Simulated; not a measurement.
These are results of DFT PBE, scalar-relativistic, plane waves, PAW, not measurements. All cells share a 420 eV cutoff and Γ-centred k meshes spaced at most about 0.3 Å⁻¹ (about 0.25 or finer for metals, 2π included). Spin is collinear in cells that carry moments; the others ran without spin or lost their moments.

Temperature and zero-point effects are left out.

**Question.** Order these relaxed structures of ZrHCl4 by energy, lowest first, with the energy over the lowest of them.
1.
(no moments)
```
CELL_PARAMETERS angstrom
4.36931 0.00000 0.00000
0.00000 4.36931 0.00000
0.00000 0.00000 6.51785
ATOMIC_POSITIONS crystal
Zr 0.00000 0.00000 0.00000
H 0.50000 0.50000 0.50000
Cl 0.50000 0.00000 0.76741
Cl 0.00000 0.50000 0.23259
Cl 0.50000 0.00000 0.23259
Cl 0.00000 0.50000 0.76741
```

2.
(parallel moments up to 0.4 μB)
```
CELL_PARAMETERS angstrom
3.27759 -3.71172 0.00000
3.27759 3.71172 0.00000
0.00000 0.00000 5.73021
ATOMIC_POSITIONS crystal
Zr 0.50000 0.50000 0.00000
H 0.00000 0.00000 0.50000
Cl 0.18851 0.81149 0.00000
Cl 0.81149 0.18851 0.00000
Cl 0.00000 0.50000 0.50000
Cl 0.50000 0.00000 0.50000
```

**Answer.** 1 (0 meV/atom), 2 (670 meV/atom). Forms: cell 1 P4/mmm; cell 2 Cmmm. Counting Cl or H atoms around Zr (for each partner element, those within 1.25 times its shortest distance or 1.15 times the sum of covalent radii, where it is the nearest in units of that sum or under 1.3): cell 1 has Zr 8; cell 2 has Zr 2. Both come from invented guesses. The lowest form computed isn't among them: it has space group P4/mmm (No. 123), 38.1 Å³/atom and lies 259 meV/atom below the best shown.

Weakly bound directions are ill-defined at this level, which has no dispersion term (Cmmm), and this can change margins and order among such cells. In P4/mmm an odd number of electrons in the primitive cell allows no gap without spin; a larger cell or a magnetic state could open one. H stands nearly free of neighbours here, and without spin polarisation the energy of such atoms comes out too high. With hydrogen, zero-point motion can shift such differences by 10 meV/atom or more. A magnetic state wasn't ruled out in cells without spin, among them P4/mmm. The magnetic state reached may not be the lowest. Cells relaxed within their symmetry can be saddle points. Some structure types and database cells were kept out of the candidates from the start, so a known form may be missing.
